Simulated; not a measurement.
The system is GaF.

```
Ga F
1.0
     0.00000    2.57696    2.57696
     2.57696    0.00000    2.57696
     2.57696    2.57696    0.00000
Ga F
1 1
Direct
  0.25000 0.25000 0.25000
  0.00000 0.00000 0.00000
```

The cell was built by a generator and needn't be a form met in nature.

| Item | Value |
| --- | --- |
| Program | unnamed code |
| Task | relaxation of cell and atoms |
| Functional | PBE |
| Potentials or basis | built-in PAW |
| Cutoff | 420 eV (not typed: the program's choice for these potentials) |
| k mesh | 9 × 9 × 9 |
| Occupations | fermi-dirac, width 0.05 eV |
| Spin | no spin polarisation |

At the start: volume 17.11 Å³/atom.

Q: Where does the relaxation end?

A: It ends after 11 steps and the volume is 23.05 Å³/atom (+34.7 %); space group F-43m (No. 216, to 0.05 Å).

Step by step:
```
step  energy change (eV)  largest force (eV/Å)  volume (Å³)
   1              0.0000                0.0000        34.23
   2             -0.2879                0.0000        39.48
   3             -0.3254                0.0000        42.39
   4             -0.3253                0.0000        42.65
   5             -0.3925                0.0000        42.65
   6             -0.4074                0.0000        44.50
   7             -0.4076                0.0000        45.80
   8             -0.4072                0.0000        45.93
   9             -0.4166                0.0000        45.93
  10             -0.4164                0.0000        46.09
  11             -0.4166                0.0000        46.09
```

Final structure:
```yaml
crystal:
  lattice:
    - [0.00000, 2.84573, 2.84573]
    - [2.84573, 0.00000, 2.84573]
    - [2.84573, 2.84573, 0.00000]
  atoms:
    - { symbol: Ga, position: [0.25000, 0.25000, 0.25000] }
    - { symbol: F, position: [0.00000, 0.00000, 0.00000] }
```

Caveat: the volume moved by over 15 %; the plane-wave basis is chosen anew once the cell has moved, so the energies of steps on either side of that aren't comparable.

Run time: a run of the PBE cell relaxation behind this (2 atoms in its input) took 12 s of wall time on 2 threads of Arm Neoverse V2, with a peak memory of 0.32 GiB. The command was `dft run input.yaml --threads 2 --pin off --max-ram 5632MiB --backend cpu --events-out ev --progress --plain --runs-dir out`. The host was shared, and the program was a development build.
